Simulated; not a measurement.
**Two states of FeRuSeO**

```yaml
crystal:
  lattice:
    - [4.03531, 0.06889, 0.02228]
    - [0.06889, 3.97872, -0.03278]
    - [0.05039, -0.07416, 8.87504]
  atoms:
    - { symbol: Fe, position: [0.73923, 0.30557, 0.54459] }
    - { symbol: Ru, position: [0.24124, 0.72163, 0.48727] }
    - { symbol: Se, position: [0.24583, 0.28022, 0.34550] }
    - { symbol: Se, position: [0.78191, 0.76614, 0.64332] }
    - { symbol: Fe, position: [0.29137, 0.74671, 0.02209] }
    - { symbol: Ru, position: [0.76750, 0.30350, 0.00843] }
    - { symbol: O, position: [0.24412, 0.27381, 0.90458] }
    - { symbol: O, position: [0.74694, 0.74382, 0.10975] }
```

Level: PBE, with U_eff = 2.26 eV on Ru d (all-electron-ortho-atomic projectors); 420 eV; 5×5×2 (shifted by 0.5, 0, 0 steps) mesh; fermi-dirac occupations (width 0.1 eV); the program, fixed geometry. The cell carries a charge of +1 e on a uniform background.

State A: Fe1 down, Ru2 up, Fe5 up, Ru6 down (collinear spin). State B: Fe1 up, Ru2 down, Fe5 up, Ru6 down (collinear spin).

Q: Compare the two self-consistent states.

A: They are level within 1 meV an atom.

```csv
state,free energy (meV/atom),largest moment in a small sphere (μB),net moment (μB/cell),gap on mesh (eV),pressure (GPa),largest force (eV/Å)
A,0.7,3.25,1.06,metal,n/a,5.16
B,0.0,3.24,3.49,metal,n/a,5.16
```

Origin: a cell with a point defect, so it need not be a known compound. Caveats: another magnetic order, which this cell may not hold, can open a gap; the k mesh is coarse if the cell is a metal; atoms or cell far from equilibrium; charged cell with a uniform background.

Of two timed runs behind this (inputs of 8 atoms), the shorter needed 64 s of wall time and the longer 81 s, on one thread of AMD EPYC 9R14 (Zen 4). Launch command: `dft run input.yaml --threads 1 --pin off --max-ram 2560MiB --backend cpu --events-out ev --progress --plain --runs-dir out`. The hosts were shared with other jobs. The program was a development build.
